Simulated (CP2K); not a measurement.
# CuO (Pm-3m) in CP2K: reference runs, part 2 of 2

CP2K 2026.2. The steps go on from the part before.

**3. Single point, PBE (atoms moved at random, drawn with an rms of 0.05 Å)**

File cuo_scf.inp:

```
&GLOBAL
  PROJECT cuo_scf
  RUN_TYPE ENERGY_FORCE
  PRINT_LEVEL LOW
&END GLOBAL
&FORCE_EVAL
  METHOD QS
  STRESS_TENSOR ANALYTICAL
  &DFT
    BASIS_SET_FILE_NAME BASIS_MOLOPT_UZH
    POTENTIAL_FILE_NAME POTENTIAL_UZH
    &MGRID
      CUTOFF 600
      REL_CUTOFF 60
      NGRIDS 4
    &END MGRID
    &QS
      METHOD GPW
      EPS_DEFAULT 1.0E-10
    &END QS
    &KPOINTS
      SCHEME MONKHORST-PACK 10 10 10
      GAMMA_CENTERED T
      SYMMETRY T
      SYMMETRY_BACKEND SPGLIB
    &END KPOINTS
    &SCF
      SCF_GUESS ATOMIC
      EPS_SCF 1.0E-6
      MAX_SCF 100
      ADDED_MOS 13
      CHOLESKY OFF
      EPS_EIGVAL 1.0E-7
      &DIAGONALIZATION ON
        ALGORITHM STANDARD
      &END DIAGONALIZATION
      &MIXING ON
        METHOD BROYDEN_MIXING
        ALPHA 0.4
        BETA 1.5
        NBUFFER 8
      &END MIXING
      &SMEAR ON
        METHOD FERMI_DIRAC
        ELECTRONIC_TEMPERATURE [K] 580.226
      &END SMEAR
    &END SCF
    &XC
      &XC_FUNCTIONAL
        &GGA_X_PBE
        &END GGA_X_PBE
        &GGA_C_PBE
        &END GGA_C_PBE
      &END XC_FUNCTIONAL
    &END XC
    &PRINT
      &KPOINTS ON
      &END KPOINTS
      &MULLIKEN ON
      &END MULLIKEN
      &MO ON
        ENERGIES T
        OCCUPATION_NUMBERS T
        &EACH
          QS_SCF 0
        &END EACH
        ADD_LAST NUMERIC
      &END MO
      &LOWDIN ON
      &END LOWDIN
      &HIRSHFELD ON
        SHAPE_FUNCTION DENSITY
      &END HIRSHFELD
      &E_DENSITY_CUBE ON
        STRIDE 2
      &END E_DENSITY_CUBE
      &V_HARTREE_CUBE ON
        STRIDE 2
      &END V_HARTREE_CUBE
      &ELF_CUBE ON
        STRIDE 2
      &END ELF_CUBE
    &END PRINT
  &END DFT
  &SUBSYS
    &CELL
      A 2.5525506100 0.0000000000 0.0000000000
      B 0.0000000000 2.5525506100 0.0000000000
      C 0.0000000000 0.0000000000 2.5525506100
      PERIODIC XYZ
    &END CELL
    &COORD
      SCALED
      Cu  0.0128940000 0.0027470000 -0.0036670000
      O   0.4837610000 0.5022690000 0.5003640000
    &END COORD
    &KIND Cu
      BASIS_SET TZVP-MOLOPT-PBE-GTH-q11
      POTENTIAL GTH-PBE-q11
    &END KIND
    &KIND O
      BASIS_SET TZVP-MOLOPT-PBE-GTH-q6
      POTENTIAL GTH-PBE-q6
    &END KIND
    &PRINT
      &ATOMIC_COORDINATES ON
      &END ATOMIC_COORDINATES
      &CELL ON
      &END CELL
      &SYMMETRY ON
      &END SYMMETRY
    &END PRINT
  &END SUBSYS
  &PRINT
    &FORCES ON
    &END FORCES
    &STRESS_TENSOR ON
    &END STRESS_TENSOR
  &END PRINT
&END FORCE_EVAL
```

Potentials or basis: POTENTIAL_UZH Cu GTH-PBE-q11, O GTH-PBE-q6; TZVP-MOLOPT-PBE-GTH basis.

On the command line:

```bash
$ OMP_NUM_THREADS=2 cp2k.psmp -i cuo_scf.inp -o cuo_scf.out
```

cuo_scf.out:

```text

 CP2K| version string:                                       CP2K version 2026.2
 CP2K| Input file name                                               cuo_scf.inp

 GLOBAL| Force Environment number                                              1
 GLOBAL| Basis set file name                                    BASIS_MOLOPT_UZH
 GLOBAL| Potential file name                                       POTENTIAL_UZH
 GLOBAL| MM Potential file name                                     MM_POTENTIAL
 GLOBAL| Coordinate file name                                      __STD_INPUT__
 GLOBAL| Method name                                                        CP2K
 GLOBAL| Project name                                                    cuo_scf
 GLOBAL| Run type                                                   ENERGY_FORCE
 GLOBAL| FFT library                                                       FFTW3
[... 5 lines left out ...]
 GLOBAL| Global print level                                                  LOW
 GLOBAL| Total number of message passing processes                             1
 GLOBAL| Number of threads for this process                                    2
 GLOBAL| CPU model name                                                  UNKNOWN

 CELL| Volume [angstrom^3]:                                            16.631181
 CELL| Vector a [angstrom]:       2.553     0.000     0.000   |a| =     2.552551
 CELL| Vector b [angstrom]:       0.000     2.553     0.000   |b| =     2.552551
 CELL| Vector c [angstrom]:       0.000     0.000     2.553   |c| =     2.552551
 CELL| Angle (b,c), alpha [degree]:                                    90.000000
 CELL| Angle (a,c), beta  [degree]:                                    90.000000
 CELL| Angle (a,b), gamma [degree]:                                    90.000000
 CELL| Numerically orthorhombic:                                             YES
[... 577 lines left out ...]

 !-----------------------------------------------------------------------------!
                           Hirshfeld Charges

  #Atom  Element  Kind  Ref Charge     Population                    Net charge
      1       Cu     1      11.000         10.840                         0.160
      2       O      2       6.000          6.160                        -0.160

  Total Charge                                                            0.000
 !-----------------------------------------------------------------------------!

 LOWDIN POPULATION ANALYSIS

 #  Atom  Element  Kind  Atomic population                           Net charge
       1     Cu       1         11.888136                             -0.888136
       2     O        2          5.111864                              0.888136
 # Total charge                             17.000000                 -0.000000

               ----- ELF is computed on the real space grid -----

 ELF is written in Cube    file format to the file:

 cuo_scf-ELF_S1-1_0.cube

 ENERGY| Total FORCE_EVAL ( QS ) energy [hartree]            -63.747079711433045

 FORCES| Atomic forces [hartree/bohr]
 FORCES|   Atom     x               y               z               |f|
 FORCES|      1 -3.90947123E-03 -4.51844427E-04  1.06664204E-03   4.07748132E-03
 FORCES|      2  3.20018948E-03 -3.98862844E-04 -6.71697069E-04   3.29415865E-03
 FORCES| Sum    -7.09281749E-04 -8.50707271E-04  3.94944966E-04
 FORCES| Total atomic force                                       1.17591028E-03

 STRESS| Analytical stress tensor [bar]
 STRESS|                        x                   y                   z
 STRESS|      x        2.44575821458E+05   4.61883820747E+01  -3.90822356222E+02
 STRESS|      y        4.61883820747E+01   2.46493546697E+05  -7.85417653812E+00
 STRESS|      z       -3.90822356222E+02  -7.85417653812E+00   2.46607107417E+05
 STRESS| 1/3 Trace                                             2.45892158524E+05
 STRESS| Determinant                                           1.48670070767E+16

 STRESS| Eigenvectors and eigenvalues of the analytical stress tensor [bar]
 STRESS|                        1                   2                   3
 STRESS| Eigenvalues   2.44502250186E+05   2.46493119391E+05   2.46681105995E+05
 STRESS|      x           0.982970495688      0.005889231806     -0.183669054433
 STRESS|      y          -0.022080570621      0.996030108283     -0.086234980108
 STRESS|      z           0.182432050388      0.088821958669      0.979198246858
```

Results:

| Quantity | Value |
| --- | --- |
| Free energy | -1734.6463 eV |
| Pressure | 24.6 GPa |
| Largest force | 0.210 eV/Å |
| Band gap on the k mesh | none (metal or under the smearing width) |
| Mulliken charges | Cu +0.86; O -0.86 e |
| Hirshfeld charges | Cu +0.16; O -0.16 e |

Forces on the atoms (eV/Å):
```
Cu  -0.201 -0.023  0.055
O    0.165 -0.021 -0.035
```

Stress tensor (GPa, compression positive):
```
24.46  0.00 -0.04
 0.00 24.65  0.00
-0.04  0.00 24.66
```

Levels at points of the mesh, in eV from the Fermi level:
```csv
k point,band 5,band 6,band 7,band 8,band 9,band 10,band 11,band 12,band 13,band 14
"(0.00, 0.00, 0.00)",-2.28,-2.09,-1.74,-1.66,-1.66,1.11,17.27,17.86,20.55,20.56
"(0.00, 0.00, 0.50)",-3.47,-1.66,-1.28,0.41,0.47,6.81,8.54,18.19,18.29,20.22
"(0.00, 0.50, 0.00)",-3.47,-1.66,-1.28,0.41,0.47,6.81,8.54,18.20,18.29,20.22
"(0.00, 0.50, 0.50)",-2.33,-2.26,-2.26,-1.30,-1.04,5.50,11.93,11.93,20.23,25.26
"(0.50, 0.00, 0.00)",-3.48,-1.67,-1.25,0.45,0.45,6.78,8.56,18.22,18.22,20.21
"(0.50, 0.00, 0.50)",-2.37,-2.27,-2.26,-1.29,-1.04,5.48,11.92,11.96,20.26,25.22
"(0.50, 0.50, 0.00)",-2.37,-2.27,-2.26,-1.29,-1.04,5.48,11.92,11.96,20.26,25.22
"(0.50, 0.50, 0.50)",-1.26,-1.25,0.37,0.37,0.40,6.93,6.97,6.97,14.03,23.78
```

Caveat: Mulliken charges move with the basis; the basis of atomic orbitals isn't converged, which shifts pressures, moduli and gaps; an odd number of electrons without spin polarisation forces a metal; a magnetic or distorted state may lie lower; the run has no spin polarisation; semilocal functionals often make such compounds metallic where correlation or magnetic order opens a gap, which also shifts bond lengths.
